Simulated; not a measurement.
System: HfBr₃, a cell derived from the structure in space group 194 by a strain and random displacements, 8 atoms in the cell.

Theory: PBE, all-electron LAPW, scalar-relativistic with a first-order correction to Dirac's equation for the inner shells, point nucleus (development build).

k-mesh 4×1×1 Γ-centred; Fermi–Dirac smearing of 0.15 eV; no spin polarisation; no spin–orbit coupling.

```
CELL_PARAMETERS angstrom
0.01354 0.03444 3.40202
10.10648 -0.10335 0.03991
-5.14274 8.81701 0.06797
ATOMIC_POSITIONS crystal
Hf 0.37403 0.95129 0.88346
Hf 0.91178 0.61401 0.22198
Br 0.86720 0.71310 0.76459
Br 0.87730 0.07352 0.78507
Br 0.86777 0.06735 0.11662
Br 0.34399 0.85447 0.33971
Br 0.37917 0.50706 0.34218
Br 0.37920 0.50364 0.99139
```

Problem. Would the cell expand or shrink if it were free to relax?

Solution. The pressure is 2.04 GPa, so at these settings the cell is compressed and would expand.

Problem. Which atom feels the largest force? Give all forces.

Solution. Hf2, 1.871 eV/Å.

| atom | Fx (eV/Å) | Fy (eV/Å) | Fz (eV/Å) |
| --- | --- | --- | --- |
| Hf1 | -0.805 | 0.426 | -0.100 |
| Hf2 | 0.466 | 0.215 | -1.799 |
| Br3 | -0.056 | -0.084 | 0.217 |
| Br4 | 0.881 | -0.577 | -0.037 |
| Br5 | -0.042 | 0.241 | -0.072 |
| Br6 | 0.113 | 0.106 | 0.644 |
| Br7 | -0.485 | 0.209 | 0.478 |
| Br8 | -0.072 | -0.536 | 0.669 |

The k-mesh is coarse, so these values belong to this mesh and can lie far from the converged ones.
